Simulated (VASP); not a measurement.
SrTe:

```xyz
2
Lattice="0.0733 3.4261 3.4261 3.4261 0.0733 3.4261 3.4261 3.4261 0.0733" Properties=species:S:1:pos:R:3 pbc="T T T"
Sr    0.0000    0.0000    0.0000
Te    3.4627    3.4627    3.4627
```

The cell was built by a generator and needn't be a form met in nature.

The cell isn't the ideal one: shear_111 strain +3.3%.

Base run:

* Program: VASP 6.6.1
* Functional: r2SCAN
* Potentials or basis: VASP PAW PBE potentials, release 64 (Sr_sv, Te)
* Cutoff: 520 eV
* k mesh: 6 × 6 × 6
* Occupations: gaussian, width 0.01 eV
* Spin: no spin polarisation

Its results: band gap on the k mesh 2.16 eV, indirect (least direct gap 2.87 eV); pressure -1.0 GPa.

Task: The run is repeated on the same cell with these changes: functional from r2SCAN to PBE; occupations from gaussian, width 0.01 eV to fermi-dirac, width 0.02 eV. What comes out?

Result: Band gap on the k mesh 1.77 eV, indirect (least direct gap 2.46 eV); pressure -0.7 GPa.

Caveats: spin-orbit coupling is left out, which moves the levels of the heavy elements; the PAW data sets were made with another functional, which shifts forces and pressure a little (some runs).

A k mesh can miss the band edges.

Wall times with 2 atoms in the input: PBE single point, 41 s; r2SCAN single point, 2.5 min. They ran on one MPI rank of AMD EPYC 7R13 (Zen 3). Launch command: `mpirun -np 1 vasp_std > vasp.out`. Each time covers all that its run computed. The hosts were shared with other jobs, which can slow a run.
